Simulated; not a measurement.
Method: DFT PBE, scalar-relativistic, plane waves, PAW. Several structures of In2PtSe5 were relaxed, and the powder pattern of one of them was computed from 10° to 70° in 2θ (λ = 1.5406 Å; lines under 1 % are left out).

Cu Kα1 powder pattern (kinematic, no thermal factors).
```
2θ (°)  relative intensity
 10.65                  57
 16.00                 100
 21.39                   2
 26.06                   9
 26.62                  48
 28.22                  72
 30.73                  39
 32.33                   2
 33.96                  78
 37.75                  38
 41.98                  25
 43.57                   3
 45.98                  72
 46.58                  66
 47.33                   9
 48.99                  34
 49.36                   1
 51.24                   1
 51.48                   3
 53.61                   1
 53.91                   7
 54.82                  11
 55.28                   1
 56.32                   7
 56.66                   9
 57.32                   2
 58.37                  16
 60.94                   9
 61.37                   4
 62.10                  11
 64.00                   7
 65.20                   5
 67.52                  22
 67.82                   3
 69.74                   2
```

Question: Which structure gives it?
A. Space group P3m1 (No. 156), trigonal, a = 3.945 Å, c = 16.604 Å. Around In on its first site lie 4 Se at 2.55–2.63 Å; Pt has 6 Se at 2.58 Å; Se on its first site is surrounded by 3 Pt at 2.58 Å; 5 more sites not described.
B. Space group R-3m (No. 166), trigonal, a = 3.905 Å, c = 48.141 Å. In is surrounded by 3 Se at 2.66 Å and 3 Se at 2.95 Å; Pt is surrounded by 6 Se at 2.56 Å; around Se on a site of symmetry -3m lie 6 In at 2.95 Å; 2 more sites not described.
C. Space group P-3m1 (No. 164), trigonal, a = 3.903 Å, c = 16.594 Å. Around In lie 3 Se at 2.65 Å and 3 Se at 2.95 Å; around Pt lie 6 Se at 2.56 Å; around Se on a site of symmetry 3m lie 3 Pt at 2.56 Å; 2 more sites not described.

Answer: A. Its strongest line, at 2θ = 16.00°, has d = λ/(2 sin θ) = 5.534 Å and is the (0 0 3) reflection of the conventional P3m1 cell with a = 3.945 Å, c = 16.604 Å. The others have their strongest lines at 32.3° (B); 31.0° (C).

The cells needn't be stable.
